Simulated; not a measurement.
Si started at a second open point in cubic perovskite SrTiO3, 41 atoms, charge 0

All numbers come from an electronic-structure code (PAW, plane waves, no spin–orbit coupling) at the single k point (¼, ¼, ¼) without its symmetry partners. The atoms were relaxed with PBEsol in a fixed cell; other functionals are single points on those atoms unless said otherwise. The valence top and gap of the host come from its small cell on a dense mesh, with the band extrema sought between the mesh points, lined up by the mean potential, PBEsol gap 1.85 eV, r²SCAN gap 2.29 eV.

Relaxed structure:

```yaml
crystal:
  lattice:
    - [7.78282, 0.00000, 0.00000]
    - [0.00000, 7.78282, 0.00000]
    - [0.00000, 0.00000, 7.78282]
  atoms:
    - { symbol: Sr, position: [0.99877, 0.00174, 0.00106] }
    - { symbol: Sr, position: [0.00124, 0.99857, 0.49906] }
    - { symbol: Sr, position: [0.00131, 0.49949, 0.99837] }
    - { symbol: Sr, position: [0.95519, 0.49656, 0.49666] }
    - { symbol: Sr, position: [0.50319, 0.00155, 0.00131] }
    - { symbol: Sr, position: [0.51623, 0.99924, 0.50023] }
    - { symbol: Sr, position: [0.51651, 0.50038, 0.99902] }
    - { symbol: Sr, position: [0.60416, 0.49918, 0.49876] }
    - { symbol: Ti, position: [0.25563, 0.24569, 0.24537] }
    - { symbol: Ti, position: [0.25431, 0.24668, 0.75390] }
    - { symbol: Ti, position: [0.25450, 0.75441, 0.24622] }
    - { symbol: Ti, position: [0.25418, 0.75813, 0.75776] }
    - { symbol: Ti, position: [0.75588, 0.24310, 0.24291] }
    - { symbol: Ti, position: [0.75553, 0.24244, 0.75639] }
    - { symbol: Ti, position: [0.75575, 0.75672, 0.24218] }
    - { symbol: Ti, position: [0.75576, 0.75653, 0.75630] }
    - { symbol: O, position: [0.26351, 0.26036, 0.00061] }
    - { symbol: O, position: [0.20980, 0.27521, 0.50087] }
    - { symbol: O, position: [0.26551, 0.74110, 0.99981] }
    - { symbol: O, position: [0.20451, 0.72535, 0.50059] }
    - { symbol: O, position: [0.72689, 0.24421, 0.99964] }
    - { symbol: O, position: [0.76948, 0.23548, 0.49988] }
    - { symbol: O, position: [0.72167, 0.75502, 0.99930] }
    - { symbol: O, position: [0.77076, 0.76265, 0.49943] }
    - { symbol: O, position: [0.99711, 0.22836, 0.22875] }
    - { symbol: O, position: [0.99633, 0.22484, 0.77179] }
    - { symbol: O, position: [0.99637, 0.77287, 0.22437] }
    - { symbol: O, position: [0.99554, 0.77534, 0.77501] }
    - { symbol: O, position: [0.49602, 0.26750, 0.26643] }
    - { symbol: O, position: [0.49456, 0.26933, 0.73277] }
    - { symbol: O, position: [0.49460, 0.73260, 0.26867] }
    - { symbol: O, position: [0.49255, 0.72930, 0.72895] }
    - { symbol: O, position: [0.26416, 0.00093, 0.25928] }
    - { symbol: O, position: [0.26546, 0.00020, 0.74155] }
    - { symbol: O, position: [0.20832, 0.50130, 0.27563] }
    - { symbol: O, position: [0.20385, 0.50100, 0.72383] }
    - { symbol: O, position: [0.72607, 0.99989, 0.24417] }
    - { symbol: O, position: [0.72149, 0.99957, 0.75460] }
    - { symbol: O, position: [0.76994, 0.50020, 0.23520] }
    - { symbol: O, position: [0.77059, 0.49979, 0.76253] }
    - { symbol: Si, position: [0.28272, 0.50388, 0.50300] }
```

Chemical potentials μ are those of reference phases of the elements at zero temperature by the same functional (the usual solids, diamond for C, grey Sn, and the molecules H2, N2, O2, F2, Cl2, Br2 and S8).

```tsv
functional	E(defect) − E(host) − Σ nμ + q·E_VBM (eV)	monopole (eV)	alignment (eV)	formation energy at E_F = VBM (eV)	moment (μB)	wall time, shared host
PBEsol	6.14	0.00	0.00	6.14	2.0	3.5 min on 7 threads of Neoverse-V2 (relaxation)
r²SCAN	7.28	0.00	0.00	7.28	2.0	63 s on 7 threads of Neoverse-V2
```

r²SCAN one-electron levels near the gap (the ten most localised at most), from the host's valence top:

| level (eV) | spin | filling | atoms sharing it | element of the atom with most weight |
| --- | --- | --- | --- | --- |
| -0.15 | up | 1.00 | 21.7 | spread |
| -0.14 | up | 1.00 | 9.8 | O |
| -0.13 | down | 1.00 | 16.7 | spread |
| -0.13 | down | 1.00 | 18.9 | spread |
| -0.09 | up | 1.00 | 22.0 | spread |
| -0.07 | down | 1.00 | 22.0 | spread |
| -0.04 | up | 1.00 | 19.6 | spread |
| -0.02 | down | 1.00 | 19.7 | spread |
| 0.01 | up | 1.00 | 21.5 | spread |
| 0.03 | down | 1.00 | 21.6 | spread |

All elements are taken at their own reference at once; growth conditions shift these energies, within the limits that competing phases set.

The ideal cubic host may itself distort, and that gain is in these energies.

One k point and a cell of this size can leave errors of several tenths of an eV in such numbers.
